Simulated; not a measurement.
# Ge started on a P site in zincblende AlP, 64 atoms, charge +1

All numbers come from an electronic-structure code (PAW, plane waves, no spin–orbit coupling) at the single k point (¼, ¼, ¼) without its symmetry partners. The atoms were relaxed with PBEsol in a fixed cell; other functionals are single points on those atoms unless said otherwise. The valence top and gap of the host come from its small cell on a dense mesh, with the band extrema sought between the mesh points, lined up by the mean potential, PBEsol gap 1.45 eV, HSE06 gap 2.28 eV. The charge correction uses an assumed dielectric constant of 9.8.

Cell: a = 10.940 Å, b = 10.940 Å, c = 10.940 Å, α = 90.00°, β = 90.00°, γ = 90.00°.

Nearest atoms after relaxation, from the placed atom (for vacancies from the middle of the vacant sites): Al at 2.41 Å, Al at 2.42 Å, Al at 2.57 Å, Al at 2.59 Å.

Chemical potentials μ are those of reference phases of the elements at zero temperature by the same functional (the usual solids, diamond for C, grey Sn, and the molecules H2, N2, O2, F2, Cl2, Br2 and S8).

```csv
functional,E(defect) − E(host) − Σ nμ + q·E_VBM (eV),monopole (eV),alignment (eV),formation energy at E_F = VBM (eV),moment (μB),"wall time, shared host"
PBEsol,2.30,0.19,-0.04,2.45,0 (no spin),6.6 s on NVIDIA GB200 (relaxation)
HSE06,2.53,0.19,-0.02,2.70,0 (no spin),11 s on NVIDIA GB200
```

(1) How does the monopole term follow by hand for this cubic cell?

HSE06 one-electron levels near the gap (the ten most localised at most), from the host's valence top, not corrected for the charge's images:

```csv
level (eV),spin,filling,atoms sharing it,element of the atom with most weight
-0.27,both,2.00,38.9,spread
-0.22,both,2.00,41.9,spread
0.11,both,2.00,18.3,Ge
0.68,both,0.00,8.7,Ge
```

The runs had no spin polarisation though PBEsol leaves holes or close levels at the Fermi level; a state of higher spin may be lower.

All elements are taken at their own reference at once; growth conditions shift these energies, within the limits that competing phases set.

One k point and a cell of this size can leave errors of several tenths of an eV in such numbers.

## Answers

(1) q²·α·e²/(4πε₀)/(2εL) with the Madelung constant α = 2.837 and e²/4πε₀ = 14.40 eV·Å: 1 × 2.837 × 14.40 / (2 × 9.8 × 10.940) = 0.19 eV.
